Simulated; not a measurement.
Li2BrF, ordered on the rocksalt lattice (P4/mmm) with 4 atoms a cell, relaxed with r2SCAN. Space group P4/mmm (No. 123), tetragonal; conventional cell a = 3.552 Å, c = 4.823 Å, 15.22 Å³ an atom. F is surrounded by 6 Li at 2.41–2.51 Å; Li is surrounded by 2 F at 2.41 Å and 4 Br at 2.51 Å; Br is surrounded by 6 Li at 2.41–2.51 Å; Li is surrounded by 2 Br at 2.41 Å and 4 F at 2.51 Å.

```cif
data_structure
_symmetry_space_group_name_H-M 'P4/mmm'
_symmetry_Int_Tables_number 123
_cell_length_a 3.5525
_cell_length_b 3.5525
_cell_length_c 4.8233
_cell_angle_alpha 90.000
_cell_angle_beta 90.000
_cell_angle_gamma 90.000
_cell_volume 60.87
loop_
_atom_site_label
_atom_site_type_symbol
_atom_site_symmetry_multiplicity
_atom_site_Wyckoff_symbol
_atom_site_fract_x
_atom_site_fract_y
_atom_site_fract_z
_atom_site_occupancy
F1 F 1 a 0.00000 0.00000 0.00000 1
Li1 Li 1 b 0.00000 0.00000 0.50000 1
Br1 Br 1 d 0.50000 0.50000 0.50000 1
Li2 Li 1 c 0.50000 0.50000 0.00000 1
```

The questions ask for values computed with a PAW code on this geometry. The calculation is non-magnetic, and the structure need not be a phase that has been made.

Problem. Is there a gap with r2SCAN, and of what kind?

Solution. The r2SCAN gap is direct at R: 6.21 eV.

Problem. Estimate the gap with PBE on 8×8×6.

Solution. PBE gives a direct gap of 5.53 eV at R. The gap differs by -0.68 eV from r2SCAN's.

Problem. What does PBE+SOC give for the gap (8×8×6 mesh)?

Solution. PBE+SOC gives a direct gap of 5.49 eV at R. Spin-orbit coupling itself accounts for -0.04 eV. The gap differs by -0.72 eV from r2SCAN's.

Problem. What does HSE06 give for the gap (6×6×4 mesh)?

Solution. The HSE06 gap is direct at R: 6.79 eV. The gap differs by +0.58 eV from r2SCAN's.

Problem. Estimate the gap with PBE0 on 6×6×4.

Solution. The PBE0 gap is direct at R: 7.51 eV. The gap differs by +1.30 eV from r2SCAN's.

Problem. What does G0W0@PBE with 181 empty bands, a screening cutoff of 120 eV and a 4×4×4 mesh give?

Solution. 8.11 eV (PBE's gap over the path plus the quasiparticle shift read on the mesh). Over the mesh points the PBE gap of 5.53 eV becomes a quasiparticle gap of 8.10 eV (direct at R), a change of +2.57 eV. Renormalisation factors Z lie between 0.75 and 0.86. G0W0 here is at a finite number of bands, screening cutoff and k mesh, not at the basis limit.

Problem. Going by these computed values, what does each step up buy?

Solution. r2SCAN covers 54 % of the step from PBE to HSE06, while HSE06 needs about 10 times r2SCAN's cost (on a coarser mesh). Spin-orbit coupling moves the least or the direct gap by up to 0.04 eV, so it can be left out where a tenth of an eV counts. Among these functionals the gap stays direct.

Only the levels marked +SOC include spin-orbit coupling.

The meshes of the hybrids are coarse, so their gaps aren't converged to the digits shown.

Run times: 8 timed runs behind this (inputs of 4 atoms) took 2.6 to 53 s of wall time each (median 15 s), on 2 threads (processor not recorded). For example: PBE band structure, 2.6 s; r2SCAN single point, 5.2 s; r2SCAN relaxation, 9.9 s; PBE relaxation, 18 s; PBE0 single point, 52 s; HSE06 single point, 53 s. Each time covers all that its run computed. The program was a development build.
